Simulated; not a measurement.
All numbers below come from DFT PBE, scalar-relativistic, plane waves, PAW. Settings: cutoff 420 eV, Γ-centred meshes spaced at most about 0.3 Å⁻¹ (2π included), Gaussian smearing. No spin polarisation.

Each guess is relaxed in cell and atoms at zero pressure, on a coarse mesh first where it starts far from rest and then on a converged one. The steps can't lower the symmetry of the start, but it can rise. Energies are static (0 K, no zero-point motion).

Two unrelaxed guesses for AlIn3N4:

A.

```yaml
crystal:
  lattice:
    - [3.61196, 0.00000, 0.00000]
    - [0.00000, 3.61196, 0.00000]
    - [0.00000, 0.00000, 10.21616]
  atoms:
    - { symbol: Al, position: [0.50000, 0.50000, 0.50000] }
    - { symbol: In, position: [0.00000, 0.00000, 0.75000] }
    - { symbol: In, position: [0.50000, 0.50000, 0.00000] }
    - { symbol: In, position: [0.00000, 0.00000, 0.25000] }
    - { symbol: N, position: [0.50000, 0.00000, 0.12500] }
    - { symbol: N, position: [0.00000, 0.50000, 0.37500] }
    - { symbol: N, position: [0.50000, 0.00000, 0.62500] }
    - { symbol: N, position: [0.00000, 0.50000, 0.87500] }
```

B.

```yaml
crystal:
  lattice:
    - [3.61196, 0.00000, 0.00000]
    - [0.00000, 3.61196, 0.00000]
    - [0.00000, 0.00000, 10.21616]
  atoms:
    - { symbol: Al, position: [0.00000, 0.00000, 0.00000] }
    - { symbol: In, position: [0.50000, 0.50000, 0.25000] }
    - { symbol: In, position: [0.00000, 0.00000, 0.50000] }
    - { symbol: In, position: [0.50000, 0.50000, 0.75000] }
    - { symbol: N, position: [0.50000, 0.00000, 0.12500] }
    - { symbol: N, position: [0.00000, 0.50000, 0.37500] }
    - { symbol: N, position: [0.50000, 0.00000, 0.62500] }
    - { symbol: N, position: [0.00000, 0.50000, 0.87500] }
```

**Question.** Which guess leads to the lower structure, and by how much?

**Answer.** Both fall into one structure. A: P-4m2 at 16.7 Å³/atom → P-4m2 at 14.5 Å³/atom; B: P-4m2 at 16.7 Å³/atom → P-4m2 at 14.5 Å³/atom. Conventional cell: a = 3.443 Å, c = 9.806 Å. Al is surrounded by 4 N at 1.96 Å; around In on a site of symmetry 2mm lie 4 N at 2.17–2.18 Å; In on a site of symmetry -4m2 has 4 N at 2.17 Å; N on its first site has 2 Al at 1.96 Å and 2 In at 2.18 Å; 1 more site not described.

Space group P-4m2 (No. 115). a = 3.443 Å, b = 3.443 Å, c = 9.806 Å, α = 90.00°, β = 90.00°, γ = 90.00°
```tsv
atom	site	symmetry	x	y	z
Al	1a	-4m2	0.0000	0.0000	0.0000
In	2f	2mm.	0.5000	0.5000	0.2315
In	1d	-4m2	0.0000	0.0000	0.5000
N	2g	2mm.	0.5000	0.0000	0.0955
N	2g	2mm.	0.0000	0.5000	0.3658
```

Cells without such a test can be saddle points. Shaken at random and relaxed again, the end of A came back. This end isn't the lowest form computed: that has Al and In ordered on zinc blende sites, space group P-43m (No. 215) and lies 12 meV/atom below it. Some candidate types were left out of the draw beforehand, so a known form may be missing.
